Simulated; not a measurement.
A relaxation of cell and atoms of B₄Sb₃As as one 8-atom ordering (R3m) on the zincblende lattice with the program, at the level r2SCAN. It starts from the PBE minimum.

Input (YAML):
```yaml
crystal:
  lattice:
    - [1.8268822596, 1.0547509643, 11.9274156881]
    - [-1.8268822596, 1.0547509643, 11.9274156881]
    - [0.0, -2.1095019287, 11.9274156881]
  atoms:
    - { symbol: As, position: [-0.0009678337, -0.0009678337, -0.0009678337] }
    - { symbol: Sb, position: [0.7480425013, 0.7480425013, 0.7480425013] }
    - { symbol: Sb, position: [0.5002113485, 0.5002113485, 0.5002113485] }
    - { symbol: Sb, position: [0.2523462971, 0.2523462971, 0.2523462971] }
    - { symbol: B, position: [0.6840336991, 0.6840336991, 0.6840336991] }
    - { symbol: B, position: [0.4365710438, 0.4365710438, 0.4365710438] }
    - { symbol: B, position: [0.1887521364, 0.1887521364, 0.1887521364] }
    - { symbol: B, position: [0.9410108074, 0.9410108074, 0.9410108074] }
kpoints:
  mp_grid: { grid: [8, 8, 8] }
hamiltonian:
  xc: r2scan
scf:
  occupations: { method: fermi_dirac, width: 0.02 }
relax:
  f_tol: 0.005
  cell: {}
output:
  write_density: true
  write_potential: true
  elf: true
  volumetric_format: npy
```

Run as `dft run input.yaml --threads 4 --pin off --max-ram 6451MiB --backend cpu --events-out ev --progress --plain --runs-dir out`.

Task: What wall time did it need on 4 threads of Arm Neoverse V1 (shared host), and how much host memory at the peak?

Result: About 120 s, with a peak of 0.98 GiB.

The output, standing remarks left out:
```
Pseudopotential: As, paw, valence charge 15, recommended cutoff 500 eV (meta_gga)
Pseudopotential: Sb, paw, valence charge 15, recommended cutoff 500 eV (meta_gga)
Pseudopotential: B, paw, valence charge 3, recommended cutoff 500 eV (meta_gga)
Functional definition: r2SCAN
Crystal: 8 atoms, lattice volume = 137.898 Å³
Basis set: ecut = 500 eV, 3535 PW (Γ), FFT grids on a1−a2, a2, −a2+a3
Bands: 44, of which v1, the nominal top of the filled ones, is band 36 counted from 1 (35 counted from 0)
Symmetry: 6 space group operations
Space group: R3m (ITA 160)
k-points: 65 of 512 (time reversal used)
SCF iter   1: HF=-24986.044656 eV  Δρ=6.20e-3  dr2=8.96e-2
preconditioner: auto → Resta (q_TF=auto, 2.448 Å⁻¹)  ε∞=4.3  [insulator: Δε(μ)=0.880 eV  σ=0.020 eV  ℏωp=17.9 eV]
SCF iter   2: HF=-24986.118330 eV  Δρ=2.71e-3  dr2=9.48e-3
SCF iter   3: HF=-24986.117699 eV  Δρ=1.15e-3  dr2=1.27e-3
SCF iter   4: HF=-24986.117769 eV  Δρ=2.63e-4  dr2=1.19e-4
SCF iter   5: HF=-24986.117778 eV  Δρ=8.56e-5  dr2=1.72e-5
SCF iter   6: HF=-24986.117796 eV  Δρ=3.40e-5  dr2=1.94e-6
SCF iter   7: HF=-24986.117796 eV  Δρ=7.15e-6  dr2=1.06e-7
SCF iter   8: HF=-24986.117796 eV  Δρ=2.48e-6  dr2=1.25e-8
SCF 1 converged in 8 iterations: F = -24986.117796 eV  dr2 = 1.25e-8
relax step 1: F+E_penalty+E_count = -24986.11779648 eV  max|allowed force component| = 7.472e-2 eV/Å  Δτ_max = 0.0000 Å  P = -1.486 GPa  Ω = 137.898 Å³
SCF 2 converged in 6 iterations: F = -24986.125606 eV  dr2 = 6.01e-7
relax step 2: F+E_penalty+E_count = -24986.12560614 eV  max|allowed force component| = 9.503e-2 eV/Å  Δτ_max = 0.0073 Å  P = +0.411 GPa  Ω = 135.550 Å³
SCF 3 converged in 5 iterations: F = -24986.126386 eV  dr2 = 3.69e-7
relax step 3: F+E_penalty+E_count = -24986.12638647 eV  max|allowed force component| = 8.490e-2 eV/Å  Δτ_max = 0.0108 Å  P = +0.072 GPa  Ω = 135.908 Å³
SCF 4 converged in 5 iterations: F = -24986.126867 eV  dr2 = 8.56e-8
relax step 4: F+E_penalty+E_count = -24986.12686690 eV  max|allowed force component| = 7.137e-3 eV/Å  Δτ_max = 0.0054 Å  P = -0.028 GPa  Ω = 136.057 Å³
SCF 5 converged in 5 iterations: F = -24986.126878 eV  dr2 = 7.32e-10
relax step 5: F+E_penalty+E_count = -24986.12687799 eV  max|allowed force component| = 5.435e-4 eV/Å  Δτ_max = 0.0005 Å  P = -0.000 GPa  Ω = 136.024 Å³
SCF 6 converged in 5 iterations: F = -24986.126695 eV  dr2 = 2.73e-11
relax step 6: F+E_penalty+E_count = -24986.12669471 eV  max|allowed force component| = 5.580e-4 eV/Å  Δτ_max = 0.0000 Å  P = -0.002 GPa  Ω = 136.024 Å³  (SCF on a basis re-selected at this cell)
SCF converged after 5 iterations
Free energy (F): -24986.126695 eV
Fermi energy:    11.085116 eV
--- Stress (GPa, compression-positive) ---
       -0.002311       0.000000       0.000000
        0.000000      -0.002311       0.000000
        0.000000       0.000000      -0.001425
  P = ⅓ Tr σ = -0.0020 GPa (-0.020 kbar)
--- Relaxed structure (5 steps of the walk, 5 accepted, 1 SCFs on fresh bases) ---
  F+E_penalty+E_count = -24986.12669471 eV   max|allowed force component| = 5.580e-4 eV/Å
  cell:  # Å, volume = 136.0237 Å³
    - [1.818554, 1.049943, 11.873302]
    - [-1.818554, 1.049943, 11.873302]
    - [0.000000, -2.099886, 11.873302]
  atoms:
    - { symbol: As, position: [-0.001019, -0.001019, -0.001019] }
    - { symbol: Sb, position: [0.748062, 0.748062, 0.748062] }
    - { symbol: Sb, position: [0.500223, 0.500223, 0.500223] }
    - { symbol: Sb, position: [0.252355, 0.252355, 0.252355] }
    - { symbol: B, position: [0.684045, 0.684045, 0.684045] }
    - { symbol: B, position: [0.436573, 0.436573, 0.436573] }
    - { symbol: B, position: [0.188755, 0.188755, 0.188755] }
    - { symbol: B, position: [0.941005, 0.941005, 0.941005] }
```

Planar averages along the third cell vector, from rho_z.tsv and v_z.tsv (valence density with its augmentation; electrostatic potential energy of an electron, of which only differences have a meaning):
```
z (Å)  ρ (e/Å³)  v_es (eV)
 0.00     0.620       6.62
 0.89     0.539       6.45
 1.34     0.491       6.25
 2.23     0.507       5.80
 3.13     0.557       5.54
 4.02     0.511       5.40
 4.47     0.491       5.32
 5.36     0.529       5.14
 6.25     0.558       5.06
 7.15     0.501       5.17
 7.59     0.487       5.25
 8.48     0.533       5.40
 9.38     0.542       5.61
10.27     0.486       6.04
10.72     0.494       6.27
11.61     0.595       6.58
```

In 5 steps the volume changed by -1.4 %; between the first SCF and the last, each on a basis chosen for its cell, the energy fell by 1.1 meV an atom. Final cell: it is trigonal, R3m (No. 160); conventional cell a = 3.637 Å, c = 35.620 Å, 17.00 Å³ an atom. Around As lie 4 B at 2.07–2.20 Å; around Sb lie 4 B at 2.24–2.28 Å; around Sb lie 4 B at 2.24–2.27 Å; around B lie 3 As at 2.20 Å and 1 Sb at 2.28 Å; around B lie 4 Sb at 2.24–2.27 Å; around B lie 1 As at 2.07 Å and 3 Sb at 2.24 Å.

The calculation is spin-unpolarised, and the structure need not be a phase that has been made.
